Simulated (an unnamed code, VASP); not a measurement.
MnH4: VASP beside the unnamed code

```
Mn H
1.0
     2.18445   -1.26993   -0.01043
     2.18445    1.26993   -0.01043
    -0.91815    0.00000    8.11061
Mn H
1 4
Direct
  0.00000 0.00000 0.00000
  0.63961 0.63961 0.87912
  0.07188 0.07188 0.52962
  0.92812 0.92812 0.47038
  0.36039 0.36039 0.12088
```

Change from the starting cell: species swapped into the AlAu4 type (C2/m, No. 12).

Alike in both runs: functional PBE; k mesh 5 × 5 × 2; occupations gaussian, width 0.15 eV; collinear spin.

The unnamed code relaxed the structure, and its values are those at the end. VASP's run is a single point on that final structure, the one shown.

```csv
,VASP,unnamed code
version,VASP 6.6.1,unnamed code
potentials or method,"VASP PAW PBE potentials, release 64 (Mn_pv, H)","scalar-relativistic, plane waves, PAW"
plane-wave cutoff (eV),520,420
valence electrons in the cell,17,19
```

The unnamed code gave:

| Quantity | Value |
| --- | --- |
| gap on the k mesh at the Fermi level (eV) | none |
| pressure (GPa) | 0.1 |
| rms of the force components (eV/Å) | 0.002 |
| net moment per atom (μB) | 0.33 |
| size of the moment on the site where the two differ most (μB) | 1.38 |

Problem. Estimate VASP's values.

Solution. gap on the k mesh at the Fermi level (eV): none; pressure (GPa): 3.0; rms of the force components (eV/Å): 0.026; net moment per atom (μB): 0.46; size of the moment on the site where the two differ most (μB): 2.30.

The net moments differ so much that the two runs ended in different magnetic states, which moves the other rows too. Site moments also hang on the region over which each program counts them. A gap of «none» marks a metal or a gap that the smearing closes. The two sets of potentials don't hold the same shells in valence.

Caveats: the k mesh is coarse (spacing up to 0.57 Å⁻¹), so the values aren't converged.

Cost of the runs:

|  | VASP | unnamed code |
| --- | --- | --- |
| wall time | not given | 25 s |
| run on | 1 core | 1 thread |
| processor | Intel Xeon Platinum 8488C (Sapphire Rapids) | Intel Xeon Platinum 8488C (Sapphire Rapids) |
| launch command | `mpirun -np 1 vasp_std > vasp.out` | `dft run input.yaml --threads 1 --pin off --max-ram 2560MiB --backend cpu --events-out ev --progress --plain --runs-dir out` |

Each run was timed once on a host shared with other jobs, which can slow it. The unnamed code's time covers its whole relaxation, of 15 steps. The unnamed code was a development build. These times show the scale of the cost.
